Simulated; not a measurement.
# TlS: the band gap up the ladder of functionals

One table from this session's results is given with a row withheld; the runs are named, their logs left out.

The runs shown are made with an electronic-structure code. PAW datasets, plane waves. The calculation is spin-unpolarised, and the structure need not be a phase that has been made.

### The cell

The cell was relaxed beforehand with r2SCAN.

In-plane lattice: a = 4.001 Å, b = 4.001 Å, γ = 120.0°; thickness between the outer nuclei 5.26 Å. Tl has 3 S at 2.61 Å and 1 Tl at 2.85 Å; S has 3 Tl at 2.61 Å.

As a file:

```
Tl S
1.0
     4.00089    0.00000    0.00000
    -2.00045    3.46488    0.00000
     0.00000    0.00000   33.65485
Tl S
2 2
Direct
  0.33333 0.66667 0.36912
  0.33333 0.66667 0.28458
  0.66667 0.33333 0.40505
  0.66667 0.33333 0.24865
```
Two periodic directions, a and b.

Set-up of the first run:

File input.yaml:

```yaml
crystal:
  lattice:
    - [4.0008932373, 0.0, 0.0]
    - [-2.0004466187, 3.4648751813, 0.0]
    - [0.0, 0.0, 33.6548480008]
  atoms:
    - { symbol: Tl, position: [0.3333333333, 0.6666666667, 0.3691184571] }
    - { symbol: Tl, position: [0.3333333333, 0.6666666667, 0.2845763687] }
    - { symbol: S, position: [0.6666666667, 0.3333333333, 0.4050469442] }
    - { symbol: S, position: [0.6666666667, 0.3333333333, 0.2486478816] }
  periodic: [true, true, false]
kpoints:
  mp_grid: { grid: [12, 12, 1] }
  band_path:
    path:
      - [0, 0, 0]
      - [0.5, 0, 0]
      - [0.333333333333, 0.333333333333, 0]
      - [0, 0, 0]
    npoints: 10
hamiltonian:
  xc: pbe
scf:
  occupations: { method: fermi_dirac, width: 0.02 }
  n_extra_bands: 5
output:
  forces: true
  stress: true
  eigenvalues: true
```

Among the steps run: PBE band path; Single point with r2SCAN; HSE06; PBE+SOC at the same geometry; PBE0; Single point with LDA; HSE06+SOC at the same geometry.

One of the session's tables, all rows but one given; the rest of the session is left out.

```
    level  gap (eV)
      PBE      0.82
   r2SCAN      1.03
    HSE06      1.42
  PBE+SOC         ?
     PBE0      2.05
      LDA      0.71
HSE06+SOC      1.44
```

Q: Estimate the row for PBE+SOC from the others.

**Answer.** gap (eV): 0.83. In the column «gap (eV)» it lies between PBE (0.82) and r2SCAN (1.03).

Meshes: PBE 12×12×1, r2SCAN 12×12×1, HSE06 6×6×1, PBE+SOC 12×12×1, PBE0 6×6×1, LDA 12×12×1, HSE06+SOC 6×6×1

Against HSE06, PBE is short by 0.60 eV, at 58 % of it, and r2SCAN 72 %. PBE0 lies 0.63 eV above HSE06, which differs from it by screening the long-range exchange.

Limits of these values: Warnings in the runs' records: stress exchange threshold loose, stress scf threshold loose.
